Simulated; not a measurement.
Relaxed sheet of BAsCl$_{2}$ (a trial structure of the chair type):

```yaml
crystal:
  lattice:
    - [3.50219, 0.00000, 0.00000]
    - [-1.75110, 3.03299, 0.00000]
    - [0.00000, 0.00000, 33.29333]
  periodic: [true, true, false]
  atoms:
    - { symbol: B, position: [0.33333, 0.66667, 0.49025] }
    - { symbol: As, position: [0.66667, 0.33333, 0.47102] }
    - { symbol: Cl, position: [0.33333, 0.66667, 0.54460] }
    - { symbol: Cl, position: [0.66667, 0.33333, 0.40593] }
```

All numbers below come from DFT PBE+D3(BJ), scalar-relativistic, plane waves, PAW. Cutoff 420 eV; k points 9×9×1 on the computed 4-atom cell (Γ-centred); Gaussian smearing, width 0.02 eV; no spin polarisation. No periodic images along c.

Atoms relax at each strain; stress is positive in compression. Unstrained: gap 1.66 eV, thickness 4.616 Å.

Q: How does it respond to strain along x (y held) of -2, +2, +5 %?

A:
```tsv
strain (%)	ΔE (meV/cell)	σxx (N/m)	σyy (N/m)	gap	thickness (Å)
-2	12.6	1.96	0.36	1.59 eV	4.620
+2	11.2	-1.65	-0.32	1.59 eV	4.613
+5	64.2	-3.60	-0.75	1.44 eV	4.609
```

An odd mesh misses points on the zone edge, so a gap read on it can be too wide.

Wall time of the runs with 4 atoms in the input, where recorded: PBE+D3(BJ) cell relaxation, 23 s; PBE+D3(BJ) relaxation (3 runs), 62 to 79 s each. They ran on one thread (processor not recorded). Each time covers all that its run computed. The program was a development build.
